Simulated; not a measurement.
**All-electron card of PtI2**

```yaml
crystal:
  lattice:
    - [0.00000, 3.54786, 3.54786]
    - [3.54786, 0.00000, 3.54786]
    - [3.54786, 3.54786, 0.00000]
  atoms:
    - { symbol: Pt, position: [0.00000, 0.00000, 0.00000] }
    - { symbol: I, position: [0.25000, 0.25000, 0.25000] }
    - { symbol: I, position: [0.75000, 0.75000, 0.75000] }
```

Atoms are numbered in the order listed.

The structure comes from a relaxation in the same program, started in the fluorite type, and has space group Fm-3m. Whether it is a known phase or the ground state wasn't checked.

Spin–orbit coupling is left out, though it moves levels of the heavy atoms by tenths of an eV or more.

Methods: DFT, PBE, all-electron LAPW, scalar-relativistic; DFT, PBE, PAW with the program's default frozen-core files, scalar-relativistic.

For LAPW: a Γ-centred 11×11×11 k mesh, Fermi–Dirac smearing of 0.08 eV, basis error target 1 meV/atom, no spin polarisation. PAW takes a cutoff of 420 eV at this cell. The runs share mesh, smearing and spin set-up. Values come from LAPW unless marked.

```
Band gap                                                                                                               : none: bands cross the Fermi level, a metal
Density of states at the Fermi level (0.2 eV bin)                                                                      : 7.51 states/eV per cell
Löwdin charges (with 0.21 e of the cell spilling out of the atomic basis, so their sizes and signs hang on that basis) : Pt1 0.17, I2 0.02 e
Bader charges (from the PAW run)                                                                                       : Pt1 -0.02, I2 +0.01 e
Volume per atom                                                                                                        : 29.77 Å³
Pressure at this cell                                                                                                  : 0.03 GPa
```

Time and hardware: of two timed runs behind this (inputs of 3 atoms), the shorter needed 32 s of wall time and the longer 79 s, on one thread (processor not recorded). Launch command: `dft run input.yaml --threads 1 --pin off --max-ram 3072MiB --backend cpu --events-out ev --progress --plain --runs-dir out`. The program was a development build.
